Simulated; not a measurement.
Space group P-3m1 (No. 164). a = 2.687 Å, b = 2.687 Å, c = 4.597 Å, α = 90.00°, β = 90.00°, γ = 120.00°
| atom | site | symmetry | x | y | z |
| --- | --- | --- | --- | --- | --- |
| Si | 1a | -3m. | 0.0000 | 0.0000 | 0.0000 |
| O | 2d | 3m. | 0.3333 | 0.6667 | 0.1992 |

Equation of state of this SiO$_{2}$ structure (not necessarily the ground state), with shape and atoms relaxed at each volume where symmetry leaves them free. These are results of an electronic-structure code, DFT PBE+D3(BJ), scalar-relativistic, plane waves, PAW, not measurements.

Settings: cutoff 420 eV, Γ-centred mesh 10×10×6 on the computed 3-atom cell, Gaussian smearing of 0.02 eV; no spin polarisation.

```tsv
V (Å³/atom)	E − E(largest V) (meV/atom)	P (GPa)	gap on mesh (eV)
8.429	22.89	10.63	6.33
8.716	7.80	6.59	6.26
9.003	-1.06	3.63	6.20
9.291	-5.46	1.45	6.16
9.578	-6.69	0.01	6.14
9.866	-5.85	-0.89	6.15
10.153	-3.79	-1.41	6.17
10.536	0.00	-1.73	6.21
```

Q: Fit a third-order Birch–Murnaghan equation, E = E0 + (9V0B0/16)·[(x − 1)³B0' + (x − 1)²(6 − 4x)] with x = (V0/V)^(2/3), to E(V).

A: V0 = 9.59 Å³/atom, B0 = 38 GPa, B0' = 13.8. B0' is unusual or poorly fixed by this range.

The cell was found from a structure generator's guess, not taken from experiment.

One of the runs behind this, the PBE+D3(BJ) cell relaxation (3 atoms in its input), needed 38 s on one thread of Intel Xeon 6975P-C (Granite Rapids), with a peak memory of 0.46 GiB. Launch command: `dft run input.yaml --threads 1 --pin off --max-ram 2560MiB --backend cpu --events-out ev --progress --plain --runs-dir out`. The host was shared, so the time is rough. The program was a development build.
